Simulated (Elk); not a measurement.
**Eigenvalues along a path: a virtual crystal with nuclear charges 49.21**

```
cell (Å)
  -1.9354 1.9354 1.9354
  1.9354 -1.9354 1.9354
  1.9354 1.9354 -1.9354
atom  nuclear charge  fractional position
  1  49.21  0.0000 0.0000 0.0000
```

This is a prototype cell at a chosen volume, and whether it is the ground state is a separate question.

Computed with Elk 11.2.3 (with local patches); functional PBEsol, scalar-relativistic. Settings: a Γ-centred 14×14×14 k mesh, Fermi–Dirac smearing of 0.082 eV, R·Kmax = 7.5, lmax = 8, sphere radii Z=49.21 2.60 bohr, no spin polarisation. Methods: all-electron APW+lo with Dirac cores.

Fractional nuclear charges stand for the mean of neighbouring elements (virtual-crystal approximation).

Spin–orbit coupling is left out of the bands (the Dirac cores keep it), which matters for the heavy atoms. Elk's basis wasn't converged run by run.

Path points, in fractions of the reciprocal vectors: Γ (0.000, 0.000, 0.000), H (0.500, -0.500, 0.500), N (0.000, 0.000, 0.500), P (0.250, 0.250, 0.250). The distance column jumps between branches of the path. Levels in eV from the Fermi level; bands 4 to 14, counted from the lowest band of the run. The gap is zero.

```
# k(1/Å) point b4 b5 b6 b7 b8 b9 b10 b11 b12 b13 b14
0.000 Γ -15.91 -15.91 -15.91 -15.72 -15.72 -9.31 9.40 9.40 9.40 12.78 12.78
0.162 - -15.90 -15.90 -15.90 -15.73 -15.72 -9.20 8.74 8.90 8.90 11.66 12.29
0.325 - -15.89 -15.89 -15.88 -15.74 -15.72 -8.88 7.40 7.69 7.69 10.19 12.32
0.487 - -15.87 -15.87 -15.85 -15.77 -15.72 -8.35 5.99 6.31 6.31 8.88 12.82
0.649 - -15.83 -15.83 -15.81 -15.80 -15.73 -7.60 4.72 4.98 4.98 7.75 13.62
0.812 - -15.83 -15.80 -15.80 -15.77 -15.77 -6.64 3.64 3.78 3.78 6.82 14.67
0.974 - -15.86 -15.81 -15.75 -15.75 -15.72 -5.49 2.76 2.76 2.77 6.06 12.29
1.136 - -15.90 -15.86 -15.70 -15.70 -15.68 -4.15 1.93 1.93 2.10 5.49 9.68
1.299 - -15.93 -15.91 -15.66 -15.66 -15.65 -2.69 1.33 1.33 1.59 5.08 7.36
1.461 - -15.95 -15.94 -15.64 -15.64 -15.64 -1.25 0.96 0.96 1.17 4.84 5.53
1.623 H -15.96 -15.96 -15.63 -15.63 -15.63 -0.41 0.83 0.83 0.83 4.75 4.75
1.787 - -15.95 -15.94 -15.64 -15.63 -15.62 -1.13 0.40 0.96 1.58 5.04 5.36
1.951 - -15.93 -15.91 -15.69 -15.66 -15.62 -2.12 -0.46 1.33 2.59 5.96 6.75
2.115 - -15.90 -15.87 -15.76 -15.70 -15.61 -2.98 -1.35 1.93 3.44 7.47 8.51
2.279 - -15.88 -15.84 -15.81 -15.73 -15.60 -3.65 -2.10 2.73 4.25 9.34 10.52
2.443 - -15.91 -15.89 -15.77 -15.74 -15.60 -4.12 -2.67 3.64 5.11 10.57 11.14
2.607 - -15.96 -15.90 -15.73 -15.72 -15.59 -4.41 -3.02 4.52 6.01 9.63 9.76
2.771 N -15.97 -15.91 -15.72 -15.72 -15.59 -4.50 -3.14 4.95 6.54 8.95 9.16
2.935 - -15.97 -15.91 -15.73 -15.72 -15.62 -5.41 -2.01 5.09 6.64 9.02 9.24
3.099 - -15.96 -15.90 -15.74 -15.71 -15.66 -6.58 -0.22 5.49 6.95 9.22 9.47
3.263 - -15.95 -15.88 -15.74 -15.72 -15.71 -7.56 1.81 6.14 7.43 9.58 9.86
3.427 - -15.93 -15.88 -15.79 -15.74 -15.71 -8.33 4.00 6.99 8.05 10.09 10.41
3.591 - -15.92 -15.89 -15.85 -15.73 -15.72 -8.87 6.28 7.98 8.71 10.77 11.14
3.755 - -15.91 -15.90 -15.89 -15.72 -15.72 -9.20 8.39 8.93 9.22 11.69 12.02
3.919 Γ -15.91 -15.91 -15.91 -15.72 -15.72 -9.31 9.40 9.40 9.40 12.78 12.78
4.084 - -15.91 -15.91 -15.89 -15.72 -15.72 -9.20 8.38 9.04 9.04 11.84 11.84
4.250 - -15.91 -15.91 -15.84 -15.73 -15.73 -8.86 6.50 7.84 7.84 11.62 11.62
4.415 - -15.91 -15.91 -15.78 -15.72 -15.72 -8.31 4.58 6.29 6.29 12.12 12.12
4.580 - -15.91 -15.91 -15.72 -15.72 -15.72 -7.53 2.82 4.76 4.76 13.01 13.01
4.746 - -15.91 -15.91 -15.72 -15.72 -15.70 -6.53 1.30 3.35 3.35 14.16 14.16
4.911 - -15.90 -15.90 -15.72 -15.72 -15.70 -5.35 0.07 2.11 2.11 15.52 15.52
5.076 - -15.88 -15.88 -15.73 -15.72 -15.72 -4.10 -0.74 1.04 1.04 17.04 17.04
5.242 - -15.85 -15.85 -15.79 -15.72 -15.72 -3.25 -0.70 0.17 0.17 18.52 18.52
5.324 P -15.83 -15.83 -15.83 -15.72 -15.72 -3.16 -0.18 -0.18 -0.18 18.95 18.95
5.407 - -15.86 -15.81 -15.81 -15.72 -15.72 -3.21 -0.49 -0.49 0.58 18.17 18.53
5.573 - -15.91 -15.79 -15.79 -15.71 -15.71 -3.38 -0.93 -0.93 2.46 15.62 16.15
5.738 - -15.94 -15.78 -15.78 -15.70 -15.70 -3.45 -1.15 -1.15 4.55 13.09 13.76
5.903 - -15.92 -15.81 -15.81 -15.69 -15.69 -3.36 -1.15 -1.15 6.50 11.04 11.57
6.069 - -15.87 -15.84 -15.84 -15.67 -15.67 -3.10 -0.93 -0.93 6.73 9.58 9.58
6.234 - -15.88 -15.88 -15.79 -15.64 -15.64 -2.63 -0.52 -0.52 5.12 7.82 7.82
6.399 - -15.92 -15.92 -15.71 -15.63 -15.63 -1.96 0.02 0.02 3.34 6.32 6.32
6.565 - -15.94 -15.94 -15.65 -15.63 -15.63 -1.10 0.57 0.57 1.77 5.21 5.21
6.730 H -15.96 -15.96 -15.63 -15.63 -15.63 -0.41 0.83 0.83 0.83 4.75 4.75
8.136 P -15.83 -15.83 -15.83 -15.72 -15.72 -3.16 -0.18 -0.18 -0.18 18.95 18.95
8.217 - -15.86 -15.83 -15.80 -15.72 -15.72 -3.22 -0.72 -0.07 0.40 18.32 18.45
8.379 - -15.90 -15.84 -15.74 -15.72 -15.72 -3.59 -1.65 0.73 1.71 15.81 16.07
8.542 - -15.94 -15.87 -15.72 -15.72 -15.67 -4.01 -2.37 1.97 3.17 13.26 13.59
8.704 - -15.96 -15.89 -15.72 -15.72 -15.63 -4.32 -2.86 3.42 4.74 10.96 11.33
8.866 - -15.98 -15.91 -15.73 -15.72 -15.60 -4.48 -3.11 4.71 6.22 9.24 9.53
8.948 N -15.97 -15.91 -15.72 -15.72 -15.59 -4.50 -3.14 4.95 6.54 8.95 9.16
```

The Elk run behind this took 22 s of wall time on one thread of Arm Neoverse N1. The command was `OMP_NUM_THREADS=1 elk`. The host was shared, so the time is rough.
